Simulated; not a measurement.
This trial cell of Sn₅As was written down by chemical analogy (P-3m1, No. 164). Its size is a guess.

```cif
data_structure
_symmetry_space_group_name_H-M 'P-3m1'
_symmetry_Int_Tables_number 164
_cell_length_a 4.1900
_cell_length_b 4.1900
_cell_length_c 10.2800
_cell_angle_alpha 90.000
_cell_angle_beta 90.000
_cell_angle_gamma 120.000
_cell_volume 156.30
loop_
_atom_site_label
_atom_site_type_symbol
_atom_site_symmetry_multiplicity
_atom_site_Wyckoff_symbol
_atom_site_fract_x
_atom_site_fract_y
_atom_site_fract_z
_atom_site_occupancy
Sn1 Sn 2 d 0.33333 0.66667 0.16670 1
Sn2 Sn 2 d 0.66667 0.33333 0.33330 1
Sn3 Sn 1 b 0.00000 0.00000 0.50000 1
As1 As 1 a 0.00000 0.00000 0.00000 1
```

Computed with an electronic-structure code, DFT PBE, scalar-relativistic, plane waves, PAW. Cutoff 420 eV, Gaussian smearing, Γ-centred meshes. Cell and atoms relax first on a coarse mesh, the cell is then made exact in the group found at 0.06 to 0.08 Å, and last on a converged mesh; the steps can't lower the symmetry of their start. No spin polarisation.

A guess keeps its type if space group and coordination stay and the shape of the cell changes little (axis ratios within about 15 %, angles within 6°); the volume may change.

Task: Does this structure survive the relaxation?

Result: It keeps its type. The symmetry stays P-3m1 (No. 164). The volume per atom grows by 7.4 %, from 26.0 to 28.0 Å³. The shortest distance goes from 2.96 Å (Sn–As and Sn–Sn) to 2.91 Å (Sn–As). The ratio c/a of the conventional cell changes by a factor of 1.10. Counting neighbours within 15 % of an atom's shortest distance, the start has As 6, Sn 6 and the end As 6, Sn 6.

Energies over the elements count from the elements' standard structures at the same level, with no fitted energy shifts. The references include grey tin.

Task: At what energy does it end?

Result: +0.04 eV/atom. A positive value: parting into the elements would lower its energy.

The last run used a 12×12×4 mesh (in the run's order of axes) for its 6-atom cell and Gaussian smearing of 0.10 eV. The cell is a metal run without spin; a magnetic state may lie lower. The reference form of As is held partly by dispersion forces, which this level lacks. A structure relaxed within its symmetry needn't be a true minimum. Another cell of the same search, in P3m1, lies 14 meV/atom lower, so this cell isn't the stable form at this level.

Cost: 3 of the runs behind this (PBE cell relaxation; inputs of 6 atoms) took 20 s to 3.2 min of wall time each, on one thread of Intel Xeon at 2.7 GHz. Launch command: `dft run input.yaml --threads 1 --pin off --max-ram 2560MiB --backend cpu --events-out ev --progress --plain --runs-dir out`. The hosts were shared with other jobs. The program was a development build.
